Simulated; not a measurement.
Level of theory: DFT PBE, scalar-relativistic, plane waves, PAW. Settings: cutoff 420 eV, Γ-centred meshes spaced at most about 0.3 Å⁻¹, and about 0.25 Å⁻¹ or finer for metals (2π included), Gaussian smearing. No spin polarisation in the final relaxations.

Temperature and zero-point effects are left out. All come from trial cells, and lower structures may exist.

Problem. Which of these relaxed structures of GaP is the lowest in energy?
A.

```
CELL_PARAMETERS angstrom
3.81797 0.00000 0.00000
-1.90899 3.30646 0.00000
0.00000 0.00000 6.32622
ATOMIC_POSITIONS crystal
Ga 0.33333 0.66667 0.67371
Ga 0.66667 0.33333 0.32629
P 0.00000 0.00000 0.82648
P 0.00000 0.00000 0.17352
```

B.

```
CELL_PARAMETERS angstrom
1.94233 1.12140 6.43456
-1.94233 1.12140 6.43456
0.00000 -2.24281 6.43456
ATOMIC_POSITIONS crystal
Ga 0.56443 0.56443 0.56443
Ga 0.43557 0.43557 0.43557
P 0.94248 0.94248 0.94248
P 0.05752 0.05752 0.05752
```

Solution. B. It has Ga and P ordered on diamond sites, space group R-3m (No. 166); the next, A, with space group P-3m1 (No. 164), lies 205 meV/atom higher. Counting P atoms around Ga (those within 1.25 times the shortest such distance or 1.15 times the sum of covalent radii), the lowest and the next both have Ga 3. The lowest and the next both hold P–P pairs.

No dispersion correction is applied, so the spacing and binding between layers, chains or molecules are poorly described (P-3m1), and this can change margins and order among such cells. Cells relaxed within their symmetry can be saddle points. The R-3m cell of GaP came from shaking the P-3m1 one. The part of the Crystallography Open Database at hand lists GaP in space group No. 216, which no cell shown has. Some structure types and database cells were kept out of the candidates from the start, so a known form may be missing.

Of two of the runs behind this (PBE cell relaxation; inputs of 4 atoms), the shorter needed 53 s of wall time and the longer 56 s, on one thread of Intel Xeon Platinum 8488C (Sapphire Rapids). Launch command: `dft run input.yaml --threads 1 --pin off --max-ram 2560MiB --backend cpu --events-out ev --progress --plain --runs-dir out`. The hosts were shared with other jobs. The program was a development build.
